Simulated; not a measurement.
Theory: DFT PBE, scalar-relativistic, plane waves, PAW. Settings: cutoff 420 eV, Γ-centred meshes spaced at most about 0.3 Å⁻¹, and about 0.25 Å⁻¹ or finer for metals (2π included), Gaussian smearing. Spin is collinear in cells that carry moments; the others ran without spin or lost their moments.

Temperature and zero-point effects are left out.

Task: Order these relaxed structures of ZnPd4F3 by energy, lowest first, with the energy over the lowest of them.
1.
(no moments)
```cif
data_structure
_symmetry_space_group_name_H-M 'P6/mmm'
_symmetry_Int_Tables_number 191
_cell_length_a 5.4659
_cell_length_b 5.4659
_cell_length_c 4.4745
_cell_angle_alpha 90.000
_cell_angle_beta 90.000
_cell_angle_gamma 120.000
_cell_volume 115.77
loop_
_atom_site_label
_atom_site_type_symbol
_atom_site_symmetry_multiplicity
_atom_site_Wyckoff_symbol
_atom_site_fract_x
_atom_site_fract_y
_atom_site_fract_z
_atom_site_occupancy
Zn1 Zn 1 a 0.00000 0.00000 0.00000 1
Pd1 Pd 3 g 0.50000 0.00000 0.50000 1
Pd2 Pd 1 b 0.00000 0.00000 0.50000 1
F1 F 3 f 0.50000 0.00000 0.00000 1
```

2.
(parallel moments up to 0.8 μB)
```cif
data_structure
_symmetry_space_group_name_H-M 'P-3m1'
_symmetry_Int_Tables_number 164
_cell_length_a 2.8588
_cell_length_b 2.8588
_cell_length_c 15.1160
_cell_angle_alpha 90.000
_cell_angle_beta 90.000
_cell_angle_gamma 120.000
_cell_volume 106.99
loop_
_atom_site_label
_atom_site_type_symbol
_atom_site_symmetry_multiplicity
_atom_site_Wyckoff_symbol
_atom_site_fract_x
_atom_site_fract_y
_atom_site_fract_z
_atom_site_occupancy
Zn1 Zn 1 a 0.00000 0.00000 0.00000 1
Pd1 Pd 2 d 0.33333 0.66667 0.86825 1
Pd2 Pd 2 d 0.33333 0.66667 0.37785 1
F1 F 1 b 0.00000 0.00000 0.50000 1
F2 F 2 c 0.00000 0.00000 0.25445 1
```

3.
(no moments)
```cif
data_structure
_symmetry_space_group_name_H-M 'Cmmm'
_symmetry_Int_Tables_number 65
_cell_length_a 6.4229
_cell_length_b 12.5672
_cell_length_c 2.9702
_cell_angle_alpha 90.000
_cell_angle_beta 90.000
_cell_angle_gamma 90.000
_cell_volume 239.75
loop_
_atom_site_label
_atom_site_type_symbol
_atom_site_symmetry_multiplicity
_atom_site_Wyckoff_symbol
_atom_site_fract_x
_atom_site_fract_y
_atom_site_fract_z
_atom_site_occupancy
Zn1 Zn 2 d 0.00000 0.00000 0.50000 1
Pd1 Pd 8 p 0.71813 0.38028 0.00000 1
F1 F 4 i 0.50000 0.23170 0.00000 1
F2 F 2 b 0.50000 0.00000 0.00000 1
```

Result: 3 (0 meV/atom), 2 (44 meV/atom), 1 (74 meV/atom). Forms: cell 3 Cmmm; cell 2 P-3m1; cell 1 P6/mmm. Counting F atoms around Pd and Zn (those within 1.25 times the shortest such distance or 1.15 times the sum of covalent radii; a plus sign parts nearer from farther groups; the shortest distance is added where it is long for a bond; a slash parts the counts of unlike sites): cell 3 has Zn 8 from 3.5 Å, Pd 3; cell 2 has Zn 2+12 from 3.8 Å, Pd 3 from 2.5 Å/6 from 2.5 Å; cell 1 has Zn 6 from 2.7 Å, Pd 2/12 from 3.5 Å. All come from invented guesses.

The k mesh leaves some 4 meV/atom of noise in the energy of each metallic cell. In Cmmm, P6/mmm an odd number of electrons in the primitive cell allows no gap without spin; a larger cell or a magnetic state could open one. A magnetic state wasn't ruled out in cells without spin, among them Cmmm, P6/mmm. The magnetic state reached may not be the lowest. Cells relaxed within their symmetry can be saddle points. Some candidate types were left out of the draw beforehand, so a known form may be missing.
